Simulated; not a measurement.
An input:

```yaml
crystal:
  lattice:
    - [0.0, 2.2205006921, 2.2205006921]
    - [2.2205006921, 0.0, 2.2205006921]
    - [2.2205006921, 2.2205006921, 0.0]
  atoms:
    - { symbol: Co, position: [0.0, 0.0, 0.0], spin: -1.754 }
    - { symbol: Co, position: [0.5, 0.5, 0.5], spin: -1.754 }
hamiltonian:
  xc: blyp
  pseudopotentials:
    kind: paw
    paw:
      Co: "pseudopotentials/Co.paw"
basis:
  ecutwfc: 420
  fft_grid_basis: typed
kpoints:
  mp_grid: { grid: [13, 13, 13], shift: [0, 0, 0] }
magnetization:
  spin_polarized: true
scf:
  occupations: { method: fermi_dirac, width: 0.05 }
  lower_state_search: "off"
output:
  stress: true
```

Terminal output

```
Engine: dft, aarch64-unknown-linux-gnu
Pseudopotentials: kind: paw
Pseudopotential: Co, paw, valence charge 17, recommended cutoff 420 eV (normal) 
Functional definition: BLYP
  parameter beta = 0.0042
  parameter a = 0.04918
  parameter b = 0.132
  parameter c = 0.2533
  parameter d = 0.349
  exchange = b88_x(beta = beta)
  correlation = lyp_c(a = a, b = b, c = c, d = d)
Crystal: 2 atoms, lattice volume = 21.897 Å³
Basis set: ecut = 420 eV, 411 PW (Γ), exchange–correlation on 48×48×48 points (8 copies of the dense FFT grid, shifted against one another)
Bands: 23, of which v1, the nominal top of the filled ones, is band 17 counted from 1 (16 counted from 0)
Symmetry: 96 space group operations
Space group: Pm-3m (ITA 221), of the structure as read, at distance tolerance 2.8e-5 Å
Magnetic group: BNS 221.92 (UNI 1594), of the structure as read, at distance tolerance 2.8e-5 Å
k-points: 84 of 2197
Non-local potential: Co, projectors of the file, l = 0: 3, l = 1: 2, l = 2: 3, l = 3: 1
PAW form: soft (Blöchl's): semilocal exchange-correlation on the pseudo side does not see the compensation charge
PAW frozen core: Co, regenerated for the run's functional, and the local potential with it (the file was generated under x = pbe(κ = 0.804, μ = 0.2195149727645171), c = pbe(β = 0.06672455060314922))
PAW one-centre angular grid: Co, 590 points (default); XC on 64 Gauss nodes
Initial density: superposition of atomic densities (chi_scale 0.1, normalization cell)
Starting moments: Σ|m| = 3.508 μB on 2 of 2 sites
Initial wavefunctions: pseudopotential atomic-orbital guess
Functional: x = b88, c = lyp
iter 1 solved again at ethr=9.89e-4 eV; its pass at ethr=3.10e-3 eV (dr2=3.36e-1 eV) is discarded
SCF iter   1: F=—  HF=-10266.705415 eV  |F-HF|=—  |Δ(HF+E_count)|=         —  Δρ=3.59e-2 (↑2.79e-2 ↓3.59e-2)  dr2=3.36e-1  dr2_m=1.11e-1  M=-3.061 μB ∫|m|=3.082 μB  β_m=0.30  ethr=9.89e-4  ⟨swp⟩=1.0  Hψ=19917  notcnv=0
spin=Collinear: Kerker preconditioning applied to the charge; magnetization (m = ρ↑ − ρ↓) channel mixes plain (no charge-response kernel on spin).
SCF iter   2: F=—  HF=-10266.744456 eV  |F-HF|=—  |Δ(HF+E_count)|=   3.90e-2  Δρ=2.09e-2 (↑2.09e-2 ↓1.88e-2)  dr2=8.44e-2  dr2_m=5.90e-2  M=-3.034 μB ∫|m|=3.071 μB  β_m=0.30  ethr=9.88e-4  ⟨swp⟩=2.1  Hψ=6041  notcnv=0
SCF iter   3: F=—  HF=-10266.786716 eV  |F-HF|=—  |Δ(HF+E_count)|=   4.23e-2  Δρ=1.57e-2 (↑1.57e-2 ↓1.27e-2)  dr2=3.52e-2  dr2_m=3.16e-2  M=-3.012 μB ∫|m|=3.062 μB  β_m=0.30  ethr=2.48e-4  ⟨swp⟩=2.0  Hψ=5403  notcnv=0  defer=32
SCF iter   4: F=—  HF=-10266.805359 eV  |F-HF|=—  |Δ(HF+E_count)|=   1.86e-2  Δρ=1.01e-2 (↑8.57e-3 ↓1.01e-2)  dr2=4.76e-4  dr2_m=1.71e-2  M=-2.995 μB ∫|m|=3.055 μB  β_m=0.30  ethr=1.03e-4  ⟨swp⟩=2.0  Hψ=7797  notcnv=0  defer=40
SCF iter   5: F=—  HF=-10266.820770 eV  |F-HF|=—  |Δ(HF+E_count)|=   1.54e-2  Δρ=7.18e-3 (↑6.58e-3 ↓7.18e-3)  dr2=4.31e-4  dr2_m=9.26e-3  M=-2.984 μB ∫|m|=3.053 μB  β_m=0.30  ethr=1.40e-6  ⟨swp⟩=2.0  Hψ=7288  notcnv=0  defer=40
SCF iter   6: F=—  HF=-10266.832399 eV  |F-HF|=—  |Δ(HF+E_count)|=   1.16e-2  Δρ=5.29e-3 (↑5.29e-3 ↓4.91e-3)  dr2=6.11e-4  dr2_m=4.99e-3  M=-2.976 μB ∫|m|=3.052 μB  β_m=0.30  ethr=1.27e-6  ⟨swp⟩=2.1  Hψ=7536  notcnv=0  defer=40
SCF iter   7: F=—  HF=-10266.836777 eV  |F-HF|=—  |Δ(HF+E_count)|=   4.38e-3  Δρ=4.01e-3 (↑4.01e-3 ↓3.56e-3)  dr2=3.64e-4  dr2_m=2.73e-3  M=-2.970 μB ∫|m|=3.051 μB  β_m=0.30  ethr=1.27e-6  ⟨swp⟩=2.0  Hψ=6687  notcnv=0  defer=40
SCF iter   8: F=—  HF=-10266.839375 eV  |F-HF|=—  |Δ(HF+E_count)|=   2.60e-3  Δρ=3.05e-3 (↑2.84e-3 ↓3.05e-3)  dr2=4.66e-4  dr2_m=1.51e-3  M=-2.965 μB ∫|m|=3.050 μB  β_m=0.30  ethr=1.07e-6  ⟨swp⟩=2.0  Hψ=7193  notcnv=0  defer=40
Mixer restart at iter 8: flushing history
spin-set hold released at iteration 8 (site moments contracting): the magnetisation degrees of freedom join the quasi-Newton model from the next iteration; the mixer history was flushed
SCF iter   9: F=—  HF=-10266.840703 eV  |F-HF|=—  |Δ(HF+E_count)|=   1.33e-3  Δρ=2.24e-3 (↑2.20e-3 ↓2.24e-3)  dr2=3.25e-4  dr2_m=8.37e-4  M=-2.961 μB ∫|m|=3.050 μB  β_m=0.65  ethr=1.07e-6  ⟨swp⟩=1.5  Hψ=4107  notcnv=0  defer=40
SCF iter  10: F=—  HF=-10266.842399 eV  |F-HF|=—  |Δ(HF+E_count)|=   1.70e-3  Δρ=7.58e-4 (↑4.53e-4 ↓7.58e-4)  dr2=1.19e-4  dr2_m=1.14e-5  M=-2.951 μB ∫|m|=3.048 μB  β_m=0.62  ethr=9.55e-7  ⟨swp⟩=2.5  Hψ=7049  notcnv=0  defer=40
SCF iter  11: F=—  HF=-10266.842401 eV  |F-HF|=—  |Δ(HF+E_count)|=   2.20e-6  Δρ=2.41e-4 (↑1.59e-4 ↓2.41e-4)  dr2=3.88e-6  dr2_m=5.43e-6  M=-2.951 μB ∫|m|=3.048 μB  β_m=0.81  ethr=3.50e-7  ⟨swp⟩=2.0  Hψ=5190  notcnv=0  defer=40
SCF iter  12: F=—  HF=-10266.842421 eV  |F-HF|=—  |Δ(HF+E_count)|=   1.93e-5  Δρ=1.07e-4 (↑7.02e-5 ↓1.07e-4)  dr2=3.94e-6  dr2_m=1.63e-7  M=-2.950 μB ∫|m|=3.048 μB  β_m=0.81  ethr=1.14e-8  ⟨swp⟩=2.0  Hψ=6675  notcnv=0  defer=40
SCF iter  13: F=—  HF=-10266.842420 eV  |F-HF|=—  |Δ(HF+E_count)|=   7.85e-7  Δρ=2.60e-5 (↑2.60e-5 ↓1.17e-5)  dr2=7.48e-8  dr2_m=1.82e-8  M=-2.950 μB ∫|m|=3.048 μB  β_m=0.91  ethr=2.94e-10  ⟨swp⟩=3.2  Hψ=15221  notcnv=0
iter 14 met the thresholds in force, and the SCF goes on: an eigenvalue changes by 0.56 meV, over its tolerance of 0.50 meV (output.eigenvalues, Limitations)
SCF iter  14: F=-10266.842420 eV  HF=-10266.842420 eV  |F-HF|=1.84e-8  |Δ(HF+E_count)|=   8.70e-8  Δρ=1.35e-5 (↑1.35e-5 ↓3.07e-6)  dr2=2.79e-8  dr2_m=6.27e-9  M=-2.950 μB ∫|m|=3.048 μB  β_m=0.95  ethr=2.20e-10  ⟨swp⟩=3.9  Hψ=11001  notcnv=0
SCF iter  15: F=-10266.842420 eV  HF=-10266.842420 eV  |F-HF|=8.19e-11  |Δ(HF+E_count)|=   2.52e-9  Δρ=2.00e-6 (↑1.17e-6 ↓2.00e-6)  dr2=1.15e-10  dr2_m=4.52e-10  M=-2.950 μB ∫|m|=3.047 μB  ethr=8.22e-11  ⟨swp⟩=1.7  Hψ=11553  notcnv=0
SCF 1 converged in 15 iterations: F = -10266.842420 eV  dr2 = 1.15e-10
SCF converged after 15 iterations
an eigenvalue changed by more than its tolerance at an iteration that met the thresholds in force, so the SCF went on 1 time: the last check found none over its tolerance
Magnetization: -2.9500 μB (15.5250 up, 18.4750 down)
Absolute magnetization: 3.0474 μB (∫|ρ↑−ρ↓|, with the PAW one-centre terms)
Spin contamination: 0.0245 ħ² per cell (⟨S²⟩ above its minimum at these occupations)
Per-site moments (μB) at R_I (Å): [(-1.4720771593203978, 0.9159565354912501), (-1.4720771593203978, 0.9159565354912501)]
Free energy (F): -10266.842420 eV
Harris-Foulkes:  -10266.842420 eV  (|F-HF|=8.19e-11)
Internal energy: -10266.821122 eV  (E = F + TS)
E sigma→0 (E₀):  -10266.831771 eV
Entropy (-TS):   -0.021298 eV (-10.649 meV/atom)
Fermi energy:    19.179432 eV
--- Per-component energies (eV) ---
  E_band       = -476.622740
  E_kinetic    = 916.836641
  E_local      = -5901.774701  (includes V_loc(G=0)·N_el)
  E_nonlocal   = 915.906148
  E_hartree    = 2496.192784
  E_xc         = -315.853020
  E_vxc        = -406.224090  (∫ρ·V_xc dr)
  E_paw        = -3060.690972  (= ΣΔE_a)
  E_vpaw       = -993.753205  (= ΣTr[D̂ρ^β])
  E_aug_tail   = 0.000108  (compensation charges beyond the density's cutoff)
  E_ewald      = -5317.452290
  E_core_change = 0.014181  (= ΣΔE_core)
  E_smearing   = -0.021298  (= −TS)
  E_closure    = 0.000000  (closes the sum)
  Σ components = -10266.842420   (vs F -10266.842420, Δ=0.00e0)
--- Stress (GPa, compression-positive) ---
       37.589336      -0.000000       0.000000
        0.000000      37.589336       0.000000
       -0.000000       0.000000      37.589336
  P = ⅓ Tr σ = 37.5893 GPa (375.893 kbar)
```

The BLYP equation of state behind this (2 atoms in its input) took 4 s of wall time on 2 threads (processor not recorded). The program was a development build.
